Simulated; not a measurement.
Method: DFT PBE, scalar-relativistic, plane waves, PAW. All cells share a 420 eV cutoff and Γ-centred k meshes spaced at most about 0.3 Å⁻¹ (about 0.25 or finer for metals, 2π included). No spin polarisation in the final relaxations.

Temperature and zero-point effects are left out.

Compare these two cells of HfSiF, each relaxed at this level.

1.

Space group P-6m2 (No. 187). a = 4.435 Å, b = 4.435 Å, c = 2.701 Å, α = 90.00°, β = 90.00°, γ = 120.00°
```csv
atom,site,symmetry,x,y,z
Hf,1a,-6m2,0.0000,0.0000,0.0000
Si,1d,-6m2,0.3333,0.6667,0.5000
F,1f,-6m2,0.6667,0.3333,0.5000
```

2.

Space group P4/mmm (No. 123). a = 3.808 Å, b = 3.808 Å, c = 4.157 Å, α = 90.00°, β = 90.00°, γ = 90.00°
| atom | site | symmetry | x | y | z |
| --- | --- | --- | --- | --- | --- |
| Hf | 1a | 4/mmm | 0.0000 | 0.0000 | 0.0000 |
| Si | 1c | 4/mmm | 0.5000 | 0.5000 | 0.0000 |
| F | 1b | 4/mmm | 0.0000 | 0.0000 | 0.5000 |

Question: Which would you expect to be lower, and how large is the difference?

Answer: Cell 2 is lower, by 0.57 eV/atom. Cell 1 has space group P-6m2 (No. 187), 15.3 Å³/atom and no gap on its mesh; cell 2 has space group P4/mmm (No. 123), 20.1 Å³/atom and no gap. The shortest distance is 2.56 Å (Si–F) in cell 1 and 2.08 Å (Hf–F) in cell 2. The lower one is the more open, so pressure narrows the difference. In cell 1, Hf has 2 Hf at 2.70 Å, 6 F at 2.89 Å and 6 Si at 2.89 Å; Si is surrounded by 3 F at 2.56 Å, 2 Si at 2.70 Å and 6 Hf at 2.89 Å; F has 3 Si at 2.56 Å, 2 F at 2.70 Å and 6 Hf at 2.89 Å. In cell 2, Hf has 2 F at 2.08 Å and 4 Si at 2.69 Å; Si has 4 Hf at 2.69 Å; around F lie 2 Hf at 2.08 Å. Both come from invented guesses. A third cell relaxed alike, in P4/nmm, lies 282 meV/atom below the lower of the two.

These runs have no spin–orbit coupling, which can matter for Hf. In P-6m2, P4/mmm an odd number of electrons in the primitive cell allows no gap without spin; a larger cell or a magnetic state could open one. A magnetic state wasn't ruled out in cells without spin, among them P-6m2, P4/mmm. With atoms moved at random, P4/mmm came back. Other cells relaxed within their symmetry can be saddle points.

Timing: 3 of the runs behind this (PBE cell relaxation; inputs of 3 to 6 atoms) needed 77 s to 5.3 min of wall time each, on one thread of Intel Xeon at 2.7 GHz. Launch command: `dft run input.yaml --threads 1 --pin off --max-ram 2560MiB --backend cpu --events-out ev --progress --plain --runs-dir out`. The hosts were shared, and the program was a development build.
